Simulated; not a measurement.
These are results of DFT PBE, scalar-relativistic, plane waves, PAW, not measurements. All cells share a 420 eV cutoff and Γ-centred k meshes spaced at most about 0.3 Å⁻¹ (about 0.25 or finer for metals, 2π included). Cells run with spin keep no moment; the others have no spin polarisation.

Temperature and zero-point effects are left out.

Problem. Which of these relaxed structures of ZrSi₄Ru is the lowest in energy?
A.

```cif
data_structure
_symmetry_space_group_name_H-M 'F-43m'
_symmetry_Int_Tables_number 216
_cell_length_a 7.0289
_cell_length_b 7.0289
_cell_length_c 7.0289
_cell_angle_alpha 90.000
_cell_angle_beta 90.000
_cell_angle_gamma 90.000
_cell_volume 347.27
loop_
_atom_site_label
_atom_site_type_symbol
_atom_site_symmetry_multiplicity
_atom_site_Wyckoff_symbol
_atom_site_fract_x
_atom_site_fract_y
_atom_site_fract_z
_atom_site_occupancy
Zr1 Zr 4 c 0.25000 0.25000 0.25000 1
Si1 Si 16 e 0.37442 0.12558 0.87442 1
Ru1 Ru 4 a 0.00000 0.00000 0.00000 1
```

B.

```cif
data_structure
_symmetry_space_group_name_H-M 'P6/mmm'
_symmetry_Int_Tables_number 191
_cell_length_a 4.1661
_cell_length_b 4.1661
_cell_length_c 5.9512
_cell_angle_alpha 90.000
_cell_angle_beta 90.000
_cell_angle_gamma 120.000
_cell_volume 89.45
loop_
_atom_site_label
_atom_site_type_symbol
_atom_site_symmetry_multiplicity
_atom_site_Wyckoff_symbol
_atom_site_fract_x
_atom_site_fract_y
_atom_site_fract_z
_atom_site_occupancy
Zr1 Zr 1 a 0.00000 0.00000 0.00000 1
Si1 Si 4 h 0.33333 0.66667 0.29094 1
Ru1 Ru 1 b 0.00000 0.00000 0.50000 1
```

Solution. B. The other, A, lies 219 meV/atom higher. Forms: B P6/mmm; A F-43m. Counting Si atoms around Ru and Zr (those within 1.25 times the shortest such distance or 1.15 times the sum of covalent radii, 1.27 where that leaves under three): B has Zr 12, Ru 12; A has Zr 12, Ru 12. B holds Si–Si nets (shortest 2.41 Å); A holds Si–Si bonds in all directions (shortest 2.47 Å). Both come from invented guesses.

Cells relaxed within their symmetry can be saddle points. Some structure types and database cells were kept out of the candidates from the start, so a known form may be missing.
